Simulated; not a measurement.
The calculation used DFT PBE, scalar-relativistic, plane waves, PAW. Cutoff 420 eV, Γ-centred meshes of about 0.25 Å⁻¹ or finer for metals and 0.3 Å⁻¹ for insulators (2π included), Gaussian smearing. No spin polarisation.

Temperature and zero-point effects are left out.

Compare these two cells of GaBiO₂, each relaxed at this level.

A. Space group R-3m (No. 166), trigonal, a = 3.188 Å, c = 20.437 Å. Ga has 6 O at 2.09 Å; Bi is surrounded by 2 O at 2.42 Å; O has 3 Ga at 2.09 Å, 1 Bi at 2.42 Å and 3 O at 2.70 Å.

B. Space group P3m1 (No. 156), trigonal, a = 3.291 Å, c = 7.009 Å. Around Ga lie 1 O at 1.83 Å and 3 O at 1.99 Å; Bi is surrounded by 3 O at 2.52 Å, 1 O at 2.91 Å and 6 Bi at 3.29 Å; around O on its first site lie 3 Ga at 1.99 Å and 1 Bi at 2.91 Å; around O on its second site lie 1 Ga at 1.83 Å and 3 Bi at 2.52 Å.

Question: Which form is favoured at zero pressure, and by what margin per atom?

Answer: A is lower, by 147 meV/atom. A has the delafossite type, space group R-3m (No. 166), 15.0 Å³/atom and no gap on its mesh; B has space group P3m1 (No. 156), 16.4 Å³/atom and no gap. Counting O atoms around Bi and Ga (those within 1.25 times the shortest such distance or 1.15 times the sum of covalent radii, 1.27 where that leaves under three; a plus sign parts nearer from farther groups), A has Ga 6, Bi 2 and B has Ga 4, Bi 3+1. The denser one is the lower, and pressure would at first widen the difference. Both come from trial cells of a structure search.

Spin–orbit coupling, which can matter for Bi, is left out. With atoms moved at random, A came back. B had no clear such test and can be a saddle point.

Wall-clock times, where recorded: PBE phonon run, 2.6 min on 3 threads; PBE cell relaxation (2 runs, 4 atoms), 3.4 to 4.8 min each on one thread. They ran on AMD EPYC 7R43 (Zen 3). Launch command of the longest: `dft run input.yaml --threads 1 --pin off --max-ram 2560MiB --backend cpu --events-out ev --progress --plain --runs-dir out`. The times give a sense of scale, and aren't a controlled comparison. The hosts were shared, so the times are rough. The program was a development build.
